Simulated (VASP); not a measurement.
# MnO₂: magnetic anisotropy, by functional

MnO₂, Pmmn (no. 59), 6 atoms in the cell.

| Functional | Largest energy difference between the axes (meV per magnetic atom) | Spin moment (muB per cell) | Time (s) |
|---|---|---|---|
| PBE | 0.24 | 0.00 | 338 |
| LDA | 0.29 | 0.00 | 298 |

Limits: Only antiparallel moments were run, and another order may be the real one; the mesh and smearing weren't varied, so small differences aren't settled; the dipole interaction of the moments (shape anisotropy) isn't included; these are results with U (4 eV on Mn d).

## Input of the first row

INCAR.step1:
```
PREC = Accurate
ENCUT = 450
EDIFF = 1E-8
NELM = 200
ALGO = Normal
ISMEAR = 0
SIGMA = 0.05
LREAL = False
LASPH = True
LMAXMIX = 4
LORBIT = 11
LWAVE = False
LCHARG = True
GGA = PE
GGA_COMPAT = False
ISYM = 2
LDAU = True
LDAUTYPE = 2
LDAUL = 2 -1
LDAUU = 4 0
LDAUJ = 0 0
LDAUPRINT = 1
ISPIN = 2
MAGMOM = 5 -5 0 0 0 0
NBANDS = 37
```

INCAR.step2, as INCAR.step1 but for:
```
- LCHARG = True
- ISPIN = 2
- MAGMOM = 5 -5 0 0 0 0
- NBANDS = 37
+ LCHARG = False
+ LSORBIT = True
+ LORBMOM = True
+ MAGMOM = 0 0 5 0 0 -5 0 0 0 0 0 0 0 0 0 0 0 0
+ SAXIS = 0 0 1
+ ICHARG = 11
+ NBANDS = 74
```

INCAR.step3, as INCAR.step2 but for:
```
- SAXIS = 0 0 1
+ SAXIS = 1 0 0
```

INCAR.step4 changes the same tag again: SAXIS = 0 1 0.

KPOINTS:
```
k-points
0
Gamma
  8 6 4
```

POSCAR:
```
MnO2
1.0
    2.9041580000      0.0000000000      0.0000000000
    0.0000000000      3.8448100000      0.0000000000
    0.0000000000      0.0000000000      6.1642640000
Mn O
2 4
Direct
    0.5000000000      0.5000000000      0.3433015000
    0.0000000000      0.0000000000      0.6566985000
    0.5000000000      0.0000000000      0.8375675000
    0.0000000000      0.5000000000      0.1624325000
    0.5000000000      0.0000000000      0.4217995000
    0.0000000000      0.5000000000      0.5782005000
```

Commands (each step's output is kept before the next begins):
```
cat potpaw_PBE.64/Mn_pv/POTCAR potpaw_PBE.64/O/POTCAR > POTCAR
cp INCAR.step1 INCAR
mpirun -np 4 vasp_std > vasp.out
cp INCAR.step2 INCAR
mpirun -np 4 vasp_ncl > vasp.out
cp INCAR.step3 INCAR
mpirun -np 4 vasp_ncl > vasp.out
cp INCAR.step4 INCAR
mpirun -np 4 vasp_ncl > vasp.out
```

Changes of the last row against the first:
```
(all steps)
- GGA = PE
+ GGA = CA
+ VOSKOWN = 1
- cat potpaw_PBE.64/Mn_pv/POTCAR potpaw_PBE.64/O/POTCAR > POTCAR
+ cat potpaw_LDA.64/Mn_pv/POTCAR potpaw_LDA.64/O/POTCAR > POTCAR
```

VASP 6.6.1 took 338 s on 4 cores (Intel Xeon 6975P-C (Granite Rapids)), a shared host.
